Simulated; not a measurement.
Two free-standing sheets computed with an electronic-structure code: BaF2 (2H monolayer, relaxed with r2SCAN, a = 3.943 Å); TiTe2 (2H monolayer, relaxed with r2SCAN, a = 3.767 Å). These are one-electron levels of isolated sheets against the vacuum level; interface dipoles and quasiparticle corrections are left out. Computed values alone, no measurements; non-magnetic cells, some hypothetical.

```
    level  BaF2 valence top (eV)  BaF2 conduction bottom (eV)  TiTe2 valence top (eV)  TiTe2 conduction bottom (eV)
      PBE                  -8.33                        -2.56                   -5.40                         -5.15
   r2SCAN                  -8.76                        -2.35                   -5.70                         -5.14
    HSE06                  -9.86                        -2.18                   -5.97                         -4.90
HSE06+SOC                  -9.85                        -2.18                   -5.79                         -4.88
     PBE0                 -10.27                        -1.82                   -6.31                         -4.57
```

**Work out the band offsets of the pair with HSE06+SOC.** Valence offset: -5.79 − (-9.85) = 4.06 eV, with TiTe2 on top. Conduction offset: |-2.18 − (-4.88)| = 2.70 eV, with TiTe2 lower.

**Which type of alignment is that, and where do carriers collect?** Type I: both edges of TiTe2 lie inside the gap of BaF2, so electrons and holes collect in TiTe2. All levels in the table give this type.

**What is the lattice mismatch?** (3.767 − 3.943)/3.943 = -4.5 %, so a stack forms a moiré pattern or strains both layers.

**Do the edges of TiTe2 straddle the water redox levels at pH 0, −4.44 and −5.67 eV?** The conduction bottom, -4.88 eV, lies 0.44 eV below H⁺/H₂, and the valence top, -5.79 eV, 0.12 eV below O₂/H₂O: no.

Only the levels marked +SOC include spin-orbit coupling.

Where an edge lies off the special points, it is a point of the mesh or the k point where a search put PBE's edge or least direct gap, reused for the other functionals, whose own edges may lie a little apart; PBE's own value is read along its path and can be a few hundredths of an eV high.

The meshes of the hybrids are coarse, so their gaps aren't converged to the digits shown.

For some runs the program warns that the potential is rough where the density is thin, which bears on the empty states there.

Run times: 14 timed runs behind this (inputs of 3 atoms) needed 7.6 s to 1.9 min of wall time each (median 23 s), on 2 threads of AMD EPYC 7R13 (Zen 3), plus one NVIDIA H100 GPU for 10 of the runs. Of these: PBE band structure (2 runs), 8.4 to 13 s each on 2 threads; r2SCAN single point (2 runs), 15 to 20 s each on 2 threads; PBE relaxation (2 runs), 7.6 to 28 s each on one NVIDIA H100 GPU, with 2 threads; HSE06 single point (2 runs), 30 to 38 s each on one NVIDIA H100 GPU, with 2 threads. The times give a sense of scale, and aren't a controlled comparison. The hosts were shared with other jobs. The program was a development build.
